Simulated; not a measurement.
**Relaxing beryllium (A15)**

These are results of DFT, revPBE, plane waves (420 eV) with PAW, scalar-relativistic, not measurements. The PAW files were generated under PBE, with cores re-solved for the functional.

k-point mesh 6×6×6, Fermi-Dirac smearing 0.1 eV, no spin polarisation. Cell and atoms relax.

Starting structure:

```yaml
crystal:
  lattice:
    - [4.0186902025, 0.0, 0.0]
    - [0.0, 4.0186902025, 0.0]
    - [0.0, 0.0, 4.0186902025]
  atoms:
    - { symbol: Be, position: [0.0, 0.0, 0.0] }
    - { symbol: Be, position: [0.5, 0.5, 0.5] }
    - { symbol: Be, position: [0.25, 0.0, 0.5] }
    - { symbol: Be, position: [0.75, 0.0, 0.5] }
    - { symbol: Be, position: [0.5, 0.25, 0.0] }
    - { symbol: Be, position: [0.5, 0.75, 0.0] }
    - { symbol: Be, position: [0.0, 0.5, 0.25] }
    - { symbol: Be, position: [0.0, 0.5, 0.75] }
hamiltonian:
  xc: revpbe
  pseudopotentials:
    kind: paw
    paw:
      Be: "pseudopotentials/Be.paw"
basis:
  ecutwfc: 420
  fft_grid_basis: typed
kpoints:
  mp_grid: { grid: [6, 6, 6], shift: [0, 0, 0] }
magnetization:
  spin_polarized: false
scf:
  occupations: { method: fermi_dirac, width: 0.1 }
relax:
  max_steps: 60
  f_tol: 0.01
  cell: {}
```

**Question.** What cell does the relaxation end in?

**Answer.** Pm-3n with a = 4.043 Å; 8.26 Å³ per atom against 8.11 at the start (1.8 %).

**Question.** How much energy does the relaxation gain?

**Answer.** 1.0 meV per atom.

The revPBE relaxation behind this (8 atoms in its input) took 1.1 s (wall time) on 4 threads of Arm Neoverse V2, with a peak memory of 0.33 GiB. Command: `dft run input.yaml --threads 4 --pin off --max-ram 8192MiB --backend cpu --events-out ev --progress --plain --runs-dir out`. The host was shared, so the time is rough. The program was a development build.
